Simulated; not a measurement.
System: EuCl2, 6 atoms in the cell.

```
Eu Cl
1.0
     4.92146    0.00000    0.00000
     0.00000    4.92146    0.00000
     0.00000    0.00000    6.96000
Eu Cl
2 4
Direct
  0.00000 0.00000 0.00000
  0.50000 0.50000 0.50000
  0.00000 0.50000 0.25000
  0.50000 0.00000 0.25000
  0.00000 0.50000 0.75000
  0.50000 0.00000 0.75000
```

Code and potentials: built-in PAW hard set, 700 eV. Settings: k-mesh 4×4×3 Γ-centred; Fermi–Dirac smearing of 0.05 eV; starting moments Eu1 7, Eu2 -7 μB; no spin–orbit coupling.

Plain PBE gives:

| Quantity | Value |
| --- | --- |
| Pressure | 0.53 GPa |
| Gap on the mesh | 1.23 eV |
| Net moment | 0.00 μB |

Problem. What changes under r²SCAN?

Solution. The pressure goes down by 0.72 GPa to -0.19 GPa; the gap rises by 0.385 eV to 1.611 eV; the net moment is 0.00 μB.

The stress includes the program's correction for the finite plane-wave basis.

A gap read on the mesh is an upper bound of this method's gap, since the mesh can miss a band edge. The cell is a model and need not be the structure known for this compound. The k-mesh is modest, so these values aren't fully converged in k. Spin–orbit coupling is left out; with heavy elements it can shift the gap and split levels by tenths of an eV. With an open f shell the self-consistent state may not be the lowest one. Potentials made with PBE were used with another functional (at least in: built-in PAW hard set, 700 eV (r²SCAN)). Semilocal functionals give gaps that mostly lie well below measured ones.
